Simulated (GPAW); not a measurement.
# RuN (F-43m) in GPAW: single point with PBE

Aim: the single point of RuN with PBE.

Everything below comes from runs of GPAW 26.7.0. Logs are shortened: lines on timing, memory, paths and dates and some standing lists are left out, and cuts for length are marked. The log counts tension as positive stress, the text compression.

## 1. Starting point

Symmetry: F-43m, No. 216, cubic system. Conventional cell: a = 4.895 Å, b = 4.895 Å, c = 4.895 Å, α = 90.00°, β = 90.00°, γ = 90.00°. Ru (site symmetry -43m) is surrounded by 4 N at 2.12 Å. Around N (site symmetry -43m) lie 4 Ru at 2.12 Å.

The cell comes from a database or a generator and needn't be the stable form of this composition.

## 2. Single point, PBE

File run.py:

```python
from ase.dft.bandgap import bandgap
from ase.io import read, write
from ase.units import GPa
from gpaw import GPAW, PW

atoms = read('POSCAR')

calc = GPAW(mode=PW(600),
            xc='PBE',
            kpts={'size': (8, 8, 8), 'gamma': True},
            occupations={'name': 'fermi-dirac', 'width': 0.05},
            nbands=21,
            maxiter=120,
            txt='gpaw.txt')
atoms.calc = calc
energy = atoms.get_potential_energy()
forces = atoms.get_forces()
stress = atoms.get_stress()
calc.write('gs.gpw')
write('result.traj', atoms)
print(f'Energy: {energy:.6f} eV')
print('Forces (eV/A):')
print(forces.round(4))
print('Stress (GPa):', (stress / GPa).round(3))
print('Fermi level:', round(calc.get_fermi_level(), 4), 'eV')
print(f'Gap: {bandgap(calc)[0]:.4f} eV, direct: {bandgap(calc, direct=True)[0]:.4f} eV')
```

File POSCAR:

```
RuN
1.0
    0.0000000000      2.4474395000      2.4474395000
    2.4474395000      0.0000000000      2.4474395000
    2.4474395000      2.4474395000      0.0000000000
Ru N
1 1
Direct
    0.0000000000      0.0000000000      0.0000000000
    0.2500000000      0.2500000000      0.2500000000
```

Potentials or basis: GPAW PAW data sets (gpaw-data 1.2.1), pw.

Started as:

```
OMP_NUM_THREADS=1 python run.py
```

gpaw.txt:

```text
__  _  _
 | _ |_)|_||  |
 |__||  | ||/\| - 26.7.0

Input parameters:
  mode=PW(ecut=600.0),
  kpts=MonkhorstPack(size=(8, 8, 8), gamma=True),
  maxiter=120,
  nbands=21,
  occupations=Occupations(name='fermi-dirac', width=0.05),
  xc=XC(name='PBE')

Diagonalizing LCAO Hamiltonian
Converting LCAO to pw mode

           N

       Ru

Atoms  # Å, Bohr magnetons
|   | symbol |        x |        y |        z |    initial magnetic moments |
|---|--------|----------|----------|----------|-----------------------------|
| 0 |     Ru | 0.000000 | 0.000000 | 0.000000 | ( 0.0000,  0.0000,  0.0000) |
| 1 |      N | 1.223720 | 1.223720 | 1.223720 | ( 0.0000,  0.0000,  0.0000) |

Unit cell  # Å
| periodic |        x |        y |        z |  lengths |    angles |
|----------|----------|----------|----------|----------|-----------|
|      yes | 0.000000 | 2.447440 | 2.447440 | 3.461202 | 60.000000 |
|      yes | 2.447440 | 0.000000 | 2.447440 | 3.461202 | 60.000000 |
|      yes | 2.447440 | 2.447440 | 0.000000 | 3.461202 | 60.000000 |

Number of symmetries: 24
Symmetry operations  # r_c * U_cc + t_c -> r_c
|    | kind |            matrix            |
|----|------|------------------------------|
|  0 |  E   |  1, 0, 0,  0, 1, 0,  0, 0, 1 |
|  1 |  σ   |  1, 0, 0,  0, 0, 1,  0, 1, 0 |
|  2 |  σ   |  1, 0,-1,  0, 1,-1,  0, 0,-1 |
|  3 |  C3  |  1, 0,-1,  0, 0,-1,  0, 1,-1 |
|  4 |  C3  |  1,-1, 0,  0,-1, 1,  0,-1, 0 |
|  5 |  σ   |  1,-1, 0,  0,-1, 0,  0,-1, 1 |
|  6 |  σ   |  0, 1, 0,  1, 0, 0,  0, 0, 1 |
|  7 |  C3  |  0, 1, 0,  0, 0, 1,  1, 0, 0 |
|  8 |  C2  |  0, 1,-1,  1, 0,-1,  0, 0,-1 |
|  9 |  S4  |  0, 1,-1,  0, 0,-1,  1, 0,-1 |
| 10 |  C3  |  0, 0, 1,  1, 0, 0,  0, 1, 0 |
| 11 |  σ   |  0, 0, 1,  0, 1, 0,  1, 0, 0 |
| 12 |  S4  |  0, 0,-1,  1, 0,-1,  0, 1,-1 |
| 13 |  C3  |  0, 0,-1,  0, 1,-1,  1, 0,-1 |
| 14 |  S4  |  0,-1, 1,  1,-1, 0,  0,-1, 0 |
| 15 |  C2  |  0,-1, 1,  0,-1, 0,  1,-1, 0 |
| 16 |  C3  |  0,-1, 0,  1,-1, 0,  0,-1, 1 |
| 17 |  S4  |  0,-1, 0,  0,-1, 1,  1,-1, 0 |
| 18 |  S4  | -1, 1, 0, -1, 0, 1, -1, 0, 0 |
| 19 |  C3  | -1, 1, 0, -1, 0, 0, -1, 0, 1 |
| 20 |  C3  | -1, 0, 1, -1, 1, 0, -1, 0, 0 |
| 21 |  S4  | -1, 0, 1, -1, 0, 0, -1, 1, 0 |
| 22 |  σ   | -1, 0, 0, -1, 1, 0, -1, 0, 1 |
| 23 |  C2  | -1, 0, 0, -1, 0, 1, -1, 1, 0 |

BZ-sampling:
  Number of BZ points: 512
  Number of IBZ points: 29

  Monkhorst-Pack size: [8, 8, 8]
  Monkhorst-Pack shift: [0.0625, 0.0625, 0.0625]

K-points  # in reciprocal-cell coordinates
|     |                                coordinates |     weight |
|-----|--------------------------------------------|------------|
|   0 | (  0.00000000,   0.00000000,   0.00000000) | 0.00195312 |
|   1 | (  0.12500000,   0.12500000,   0.00000000) | 0.01171875 |
|   2 | (  0.12500000,   0.12500000,   0.12500000) | 0.01562500 |
|   3 | (  0.25000000,   0.12500000,   0.12500000) | 0.02343750 |
|   4 | (  0.25000000,   0.25000000,   0.00000000) | 0.01171875 |
|   5 | (  0.25000000,   0.25000000,   0.12500000) | 0.04687500 |
|   6 | (  0.25000000,   0.25000000,   0.25000000) | 0.01562500 |
|   7 | (  0.37500000,   0.25000000,  -0.37500000) | 0.04687500 |
|   8 | (  0.37500000,   0.25000000,   0.12500000) | 0.04687500 |
|   9 | (  0.37500000,   0.25000000,   0.25000000) | 0.04687500 |
| ... |                                            |            |
|  28 | (  0.50000000,   0.50000000,   0.50000000) | 0.00781250 |

Plane wave coefficients: 992
Cutoff: 600.0 eV

Spin-components: 1 (collinear spins)
Bands:           21
Projectors:      11
Spin-degeneracy: 2
Datatype:        complex128

Parallelization:
  kpt:    1
  domain: 1
  band:   1

Density:
  Valence electrons: 21.0
  Components: 1
  Grid points: [20 20 20]
  Charge: 0.0  # |e|

Potential:
  Grid points: [20 20 20]

species:
  Ru:
    name:    Ruthenium
    Z:       44.0
    valence: 16
    core:    28
    charge:  0.0  # [|e|]
    compensation charges:
      type: gauss
      rc: 0.39  # [Å]
      lmax: 2
    cutoffs:
      filter: 2.16  # [Å]
      core: 1.30  # [Å]
    projectors
    | kind |    occ | energy [eV] | rcut [Å] |
    |------|--------|-------------|----------|
    |   4s |  2.000 |     -76.316 |    1.281 |
    |   5s |  1.000 |      -4.236 |    1.281 |
    |   4p |  6.000 |     -46.423 |    1.286 |
    |   5p |  0.000 |      -0.913 |    1.286 |
    |   4d |  7.000 |      -5.203 |    1.254 |
    |    d |        |      22.008 |    1.254 |

    Using partial waves for Ru as LCAO basis

  N:
    name:    Nitrogen
    Z:       7.0
    valence: 5
    core:    2
    charge:  0.0  # [|e|]
    compensation charges:
      type: gauss
      rc: 0.18  # [Å]
      lmax: 2
    cutoffs:
      filter: 1.11  # [Å]
      core: 0.96  # [Å]
    projectors
    | kind |    occ | energy [eV] | rcut [Å] |
    |------|--------|-------------|----------|
    |   2s |  2.000 |     -18.583 |    0.603 |
    |   2p |  3.000 |      -7.089 |    0.529 |
    |    s |        |       8.629 |    0.603 |
    |    p |        |      20.123 |    0.529 |
    |    d |        |       0.000 |    0.577 |

    Using partial waves for N as LCAO basis

Reference energy: -124726.846487  # eV

eigensolver:
  PPCG
  Converge bands: occupied
  niter=2

density mixing:
  MSR1-Mixer
  Pratt-step length: 0.05
  Maximum mixing coefficient: 0.75
  Old densities: 10
  SVD Regularization: 0.005
  Good broyden scale: 1.0
  Trust region scale: 1.0
  Backstep threshold: 4.0
  History deletion threshold: 6.0
  Fourier metric: weight=20.0, sigma=0.015

occupation numbers:
  Fermi-Dirac:
    width: 0.0500  # eV

poisson solver:
  ecut: 4800.0  # eV

xc functional:
  name: PBE with 2 nearest neighbor stencil

convergence criteria:
- Maximum [total energy] change in last 3 cyles: 0.0005 eV / valence electron
- Maximum integral of absolute [dens]ity change: 0.0001 electrons / valence electron
- Maximum integral of absolute [eigenst]ate change: 4e-08 eV^2 / valence electron
maximum number of iterations: 120

SCF iterations
|iter     | |      energy | eigst |  dens |
|---------|-|-------------|-------|-------|
|iter:   1| |  -18.679337 | -0.04 |       |
|iter:   2| |  -17.705206 | -2.11 | -0.91 |
|iter:   3| |  -16.482710 | -1.68 | -1.01 |
|iter:   4| |  -16.460079 | -3.33 | -1.60 |
|iter:   5| |  -16.452495 | -3.07 | -1.77 |
|iter:   6| |  -16.451220c| -4.51 | -2.50 |
|iter:   7| |  -16.451264c| -5.97 | -3.13 |
|iter:   8| |  -16.451276c| -6.47 | -3.57 |
|iter:   9| |  -16.451274c| -8.24c| -4.37c|

Converged in 9 steps
Energy contributions relative to reference atoms: (reference = -124726.846487)

Energy contributions:
  Kinetic:         -15.057422
  Coulomb:           7.197891
  Zero:             -0.297310
  External:          0.000000
  Xc:               -8.286596
  Entropy:          -0.015676
  Spinorbit:         0.000000
  ----------------------------
  Free energy:     -16.459112
  Extrapolated:    -16.451274

dipole moment: (-18.141740, -18.141740, -18.141740)  # |e|*Ang

Fermi level: 7.051
Eigenvalues  # (at kpt = [0.000, 0.000, 0.000])
| band index |      eig [eV] | occ [0-2] |
|------------|---------------|-----------|
|          0 |       -65.786 |     2.000 |
|        ... |               |           |
|          2 |       -35.769 |     2.000 |
|          3 |       -35.769 |     2.000 |
|          4 |        -8.174 |     2.000 |
|          5 |         1.724 |     2.000 |
|          6 |         1.724 |     2.000 |
|          7 |         1.724 |     2.000 |
[... 8 lines left out ...]
|         16 |        20.540 |     0.000 |
|         17 |        24.327 |     0.000 |
|        ... |               |           |
|         20 |        26.150 |     0.000 |

No gap
No difference between direct/indirect transitions

Forces  # eV/Ang
|        x |        y |       z |
|----------|----------|---------|
| -0.00000 |  0.00000 | 0.00000 |  # Ru   0
|  0.00000 | -0.00000 | 0.00000 |  # N    1

Stress tensor  # eV/Ang^3
|         x |         y |         z |
|-----------|-----------|-----------|
|  0.243263 |  0.000000 | -0.000000 |
|  0.000000 |  0.243263 | -0.000000 |
| -0.000000 | -0.000000 |  0.243263 |

# Writing to gs.gpw (mode='')
```

Run time: 11 s. Hardware: 1 thread of Arm Neoverse V1, shared host; peak memory 0.14 GiB.

Results:

- Free energy: -16.4591 eV
- Pressure: -39.0 GPa
- Band gap on the k mesh: none (metal or under the smearing width)

Caveat: the cutoff is short for stress and forces, so pressures can be off by a GPa or more; the pressure on the cell as given is tens of GPa.
